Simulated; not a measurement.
# A free layer of Ta2C

An exercise on one series of results from a longer session: the logs are not shown, and one member is left open.

Method: DFT PBE+D3(BJ), scalar-relativistic, plane waves, PAW.

## Starting point

The structure is trigonal, space group P-3m1 (No. 164). The conventional cell has a = 3.067 Å, b = 3.067 Å, c = 30.000 Å, α = 90.00°, β = 90.00°, γ = 120.00°. Around Ta (site symmetry 3m) lie 3 C at 2.15 Å. C (site symmetry -3m) has 6 Ta at 2.15 Å as nearest neighbours.

Structure file:

```
CELL_PARAMETERS angstrom
3.06681 0.00000 0.00000
-1.53340 2.65593 0.00000
0.00000 0.00000 30.00000
ATOMIC_POSITIONS crystal
Ta 0.33333 0.66667 0.54060
Ta 0.66667 0.33333 0.45940
C 0.00000 0.00000 0.50000
```

This is the layer as relaxed in an earlier run (-20115.2672 eV a cell), work function 4.78 eV.

Set-up of the first run:

Contents of input.yaml:

```yaml
crystal:
  lattice:
    - [3.1281434672, 0.0, 0.0]
    - [-1.5640717336, 2.7090517093, 0.0]
    - [0.0, 0.0, 30.0]
  atoms:
    - { symbol: Ta, position: [0.3333333333, 0.6666666667, 0.5405977403] }
    - { symbol: Ta, position: [0.6666666667, 0.3333333333, 0.4594022597] }
    - { symbol: C, position: [0.0, 0.0, 0.5] }
  periodic: [true, true, false]
basis:
  ecutwfc: 420
kpoints:
  mp_grid: { grid: [15, 15, 1] }
  band_path:
    path:
      - [0, 0, 0]
      - [0.5, 0, 0]
      - [0.333333333333, 0.333333333333, 0]
      - [0, 0, 0]
    npoints: 8
hamiltonian:
  xc: pbe
  dispersion: d3bj
scf:
  occupations: { method: gaussian, width: 0.1 }
output:
  forces: true
  stress: true
  eigenvalues: true
relax:
  adjacent_minimum: "off"
  f_tol: 0.01
  max_steps: 40
```

Among the steps run: +2 % Biaxial strain; -2 % Biaxial strain; +4 % Biaxial strain; Biaxial strain: -4 %; Biaxial strain: +7 %.

One of the session's tables, all rows but one given; the rest of the session is left out.

It belongs to the step «The sheet under biaxial strain». 

```
strain (%)  energy (meV/cell)  thickness (Å)
        -4              282.6          2.522
        -2               68.5          2.477
         0                0.0          2.436
        +2                  ?              ?
        +4              225.0          2.344
        +7              586.3          2.225
```

**Question.** Estimate the row for strain (%) = +2.

Worked estimate for «energy (meV/cell)». A straight line through the neighbours (0, 0.0) and (4, 225.0) gives 0.0 + (225.0 − 0.0) × (2 − 0) / (4 − 0) = 112.5; a parabola fitted to 4 rows on both sides gives 69.3.

**Answer.** energy (meV/cell): 60.9; thickness (Å): 2.394. In «energy (meV/cell)» the line misses by +51.6 and the parabola by +8.4.

To keep in mind: Warnings in the runs' records: stress scf threshold loose.

Time and hardware: 8 of the runs behind this (inputs of 3 atoms) took 32 s to 3.2 min of wall time each (median 43 s), on one thread of Intel Xeon at 2.5 GHz (Skylake/Cascade Lake), where recorded. Among them: PBE+D3(BJ) relaxation (5 runs), 35 to 48 s each; PBE+D3(BJ) single point, 84 s; PBE+D3(BJ) cell relaxation, 3.2 min. Launch command of the longest: `dft run input.yaml --threads 1 --pin off --max-ram 2560MiB --backend cpu --events-out ev --progress --plain --runs-dir out`. Each time covers all that its run computed. Some hosts were shared, so the times are rough. The program was a development build.
